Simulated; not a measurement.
Level of theory: DFT PBE, scalar-relativistic, plane waves, PAW. Settings: cutoff 420 eV, Γ-centred meshes spaced at most about 0.3 Å⁻¹, and about 0.25 Å⁻¹ or finer for metals (2π included), Gaussian smearing. No spin polarisation.

Each guess is relaxed in cell and atoms at zero pressure, on a coarse mesh first where it starts far from rest and then on a converged one. The steps can't lower the symmetry of the start, but it can rise. Energies are static (0 K, no zero-point motion).

Two unrelaxed guesses for Sn₂GeO₂:

A.

```cif
data_structure
_symmetry_space_group_name_H-M 'Cmmm'
_symmetry_Int_Tables_number 65
_cell_length_a 5.2573
_cell_length_b 6.5211
_cell_length_c 5.7793
_cell_angle_alpha 90.000
_cell_angle_beta 90.000
_cell_angle_gamma 90.000
_cell_volume 198.13
loop_
_atom_site_label
_atom_site_type_symbol
_atom_site_symmetry_multiplicity
_atom_site_Wyckoff_symbol
_atom_site_fract_x
_atom_site_fract_y
_atom_site_fract_z
_atom_site_occupancy
Sn1 Sn 4 j 0.50000 0.67111 0.50000 1
Ge1 Ge 2 b 0.50000 0.00000 0.00000 1
O1 O 4 j 0.50000 0.93219 0.50000 1
```

B.

```cif
data_structure
_symmetry_space_group_name_H-M 'P-6m2'
_symmetry_Int_Tables_number 187
_cell_length_a 4.9915
_cell_length_b 4.9915
_cell_length_c 5.0676
_cell_angle_alpha 90.000
_cell_angle_beta 90.000
_cell_angle_gamma 120.000
_cell_volume 109.34
loop_
_atom_site_label
_atom_site_type_symbol
_atom_site_symmetry_multiplicity
_atom_site_Wyckoff_symbol
_atom_site_fract_x
_atom_site_fract_y
_atom_site_fract_z
_atom_site_occupancy
Sn1 Sn 1 e 0.66667 0.33333 0.00000 1
Sn2 Sn 1 d 0.33333 0.66667 0.50000 1
Ge1 Ge 1 f 0.66667 0.33333 0.50000 1
O1 O 2 g 0.00000 0.00000 0.63786 1
```

Question: Where do they end, and which end is lower?

Answer: A ends lower, by 0.83 eV/atom. A: Cmmm at 19.8 Å³/atom → Cmmm at 17.7 Å³/atom; B: P-6m2 at 21.9 Å³/atom → P-6m2 at 21.7 Å³/atom. The shortest distance is 2.15 Å (Sn–O) in the end of A and 1.41 Å (O–O) in the end of B. The end of B holds O–O pairs (shortest 1.41 Å, as in peroxide); in the end of A the shortest O–O distance is 3.14 Å. End of A. Conventional cell: a = 4.934 Å, b = 11.104 Å, c = 3.225 Å. Around Sn lie 1 O at 2.15 Å and 2 O at 2.48 Å; Ge has 4 O at 2.42 Å; O is surrounded by 1 Sn at 2.15 Å, 2 Ge at 2.42 Å and 2 Sn at 2.48 Å. End of B. Conventional cell: a = 4.805 Å, c = 5.429 Å. Sn on its first site has 2 Ge at 2.71 Å; Ge has 5 Sn at 2.71–2.77 Å and 6 O at 2.86 Å; O has 1 O at 1.41 Å, 3 Ge at 2.86 Å and 3 Sn at 2.86 Å; 1 more site not described.

Ends held by symmetry can be saddle points. Neither end is the lowest form computed: that has space group I4/mmm (No. 139) and lies 179 meV/atom below the better end. Some candidate types were left out of the draw beforehand, so a known form may be missing.
